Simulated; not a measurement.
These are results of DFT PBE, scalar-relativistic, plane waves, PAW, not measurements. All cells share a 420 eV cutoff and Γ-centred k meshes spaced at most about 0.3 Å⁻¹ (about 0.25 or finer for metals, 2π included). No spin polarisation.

All energies are static (0 K, no zero-point motion).

Two forms of Zn2SbO4 were relaxed alike.

A.

```cif
data_structure
_symmetry_space_group_name_H-M 'Pm'
_symmetry_Int_Tables_number 6
_cell_length_a 5.1244
_cell_length_b 3.4852
_cell_length_c 5.5640
_cell_angle_alpha 90.000
_cell_angle_beta 112.814
_cell_angle_gamma 90.000
_cell_volume 91.60
loop_
_atom_site_label
_atom_site_type_symbol
_atom_site_symmetry_multiplicity
_atom_site_Wyckoff_symbol
_atom_site_fract_x
_atom_site_fract_y
_atom_site_fract_z
_atom_site_occupancy
Zn1 Zn 1 a 0.91547 0.00000 0.90890 1
Zn2 Zn 1 b 0.61679 0.50000 0.14943 1
Sb1 Sb 1 b 0.22453 0.50000 0.53238 1
O1 O 1 a 0.17833 0.00000 0.72240 1
O2 O 1 b 0.63939 0.50000 0.76308 1
O3 O 1 a 0.82481 0.00000 0.22074 1
O4 O 1 b 0.26067 0.50000 0.19307 1
```

B.

```cif
data_structure
_symmetry_space_group_name_H-M 'Imma'
_symmetry_Int_Tables_number 74
_cell_length_a 6.1623
_cell_length_b 6.4798
_cell_length_c 8.8788
_cell_angle_alpha 90.000
_cell_angle_beta 90.000
_cell_angle_gamma 90.000
_cell_volume 354.53
loop_
_atom_site_label
_atom_site_type_symbol
_atom_site_symmetry_multiplicity
_atom_site_Wyckoff_symbol
_atom_site_fract_x
_atom_site_fract_y
_atom_site_fract_z
_atom_site_occupancy
Zn1 Zn 4 e 0.00000 0.75000 0.35868 1
Zn2 Zn 4 c 0.75000 0.25000 0.25000 1
Sb1 Sb 4 a 0.00000 0.00000 0.00000 1
O1 O 8 i 0.26640 0.75000 0.49966 1
O2 O 8 h 0.00000 0.01942 0.23812 1
```

Question: Which is lower in energy, and by how much?

Answer: B is lower, by 140 meV/atom. A has space group Pm (No. 6), 13.1 Å³/atom and no gap on its mesh; B has space group Imma (No. 74), 12.7 Å³/atom and no gap. Counting O atoms around Sb and Zn (those within 1.25 times the shortest such distance or 1.15 times the sum of covalent radii, 1.27 where that leaves under three; a plus sign parts nearer from farther groups; a slash parts the counts of unlike sites), A has Zn 2+2/3+1, Sb 4 and B has Zn 4/6, Sb 6. The denser one is the lower, and pressure would at first widen the difference. In A, around Zn on its first site lie 2 O at 1.96–1.99 Å and 2 O at 2.19 Å; Sb is surrounded by 4 O at 1.97–2.10 Å; O on its first site has 1 Zn at 1.99 Å and 2 Sb at 2.10 Å; 4 more sites not described. In B, Zn on a site of symmetry mm2 is surrounded by 4 O at 2.05–2.06 Å; Sb has 6 O at 2.12–2.17 Å; O on its first site has 1 Zn at 2.06 Å, 2 Sb at 2.17 Å and 1 Zn at 2.23 Å; 2 more sites not described. Both come from invented guesses.

These runs have no spin–orbit coupling, which can matter for Sb. In Pm an odd number of electrons in the primitive cell allows no gap without spin; a larger cell or a magnetic state could open one. A magnetic state wasn't ruled out in cells without spin, among them Pm. Cells relaxed within their symmetry can be saddle points.
